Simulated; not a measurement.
Computed with an electronic-structure code, DFT PBE, scalar-relativistic, plane waves, PAW. All cells share a 420 eV cutoff and Γ-centred k meshes spaced at most about 0.3 Å⁻¹ (about 0.25 or finer for metals, 2π included). No spin polarisation.

Temperature and zero-point effects are left out.

Two relaxed structures of YbSi2Os2:

A. Space group I4/mmm (No. 139), tetragonal, a = 4.151 Å, c = 10.058 Å. Yb has 8 Os at 3.18 Å and 8 Si at 3.26 Å; Si has 4 Os at 2.45 Å, 4 Si at 2.93 Å and 4 Yb at 3.26 Å; Os has 1 Os at 2.44 Å, 4 Si at 2.45 Å and 4 Yb at 3.18 Å.

B. Space group I4/mmm (No. 139), tetragonal, a = 4.156 Å, c = 9.770 Å. Yb is surrounded by 8 Si at 3.19 Å, 8 Os at 3.21 Å and 2 Si at 3.64 Å; Si is surrounded by 4 Os at 2.40 Å, 1 Si at 2.49 Å, 4 Yb at 3.19 Å and 1 Yb at 3.64 Å; around Os lie 4 Si at 2.40 Å, 4 Os at 2.94 Å and 4 Yb at 3.21 Å.

Problem. Which form is favoured at zero pressure, and by what margin per atom?

Solution. B is lower, by 226 meV/atom. A has space group I4/mmm (No. 139), 17.3 Å³/atom and no gap on its mesh; B has space group I4/mmm (No. 139), 16.9 Å³/atom and no gap. Counting Si atoms around Os and Yb (those within 1.25 times the shortest such distance or 1.15 times the sum of covalent radii, 1.27 where that leaves under three; a plus sign parts nearer from farther groups), A has Yb 8, Os 4 and B has Yb 8+2, Os 4. B holds Si–Si pairs (shortest 2.49 Å); in A the shortest Si–Si distance is 2.93 Å. Origin: A, invented; B, reached from a cell as deposited in COD, among other starts.

Spin–orbit coupling, which can matter for Os, is left out. The 4f shell of Yb is treated without a Hubbard U. Cells relaxed within their symmetry can be saddle points.
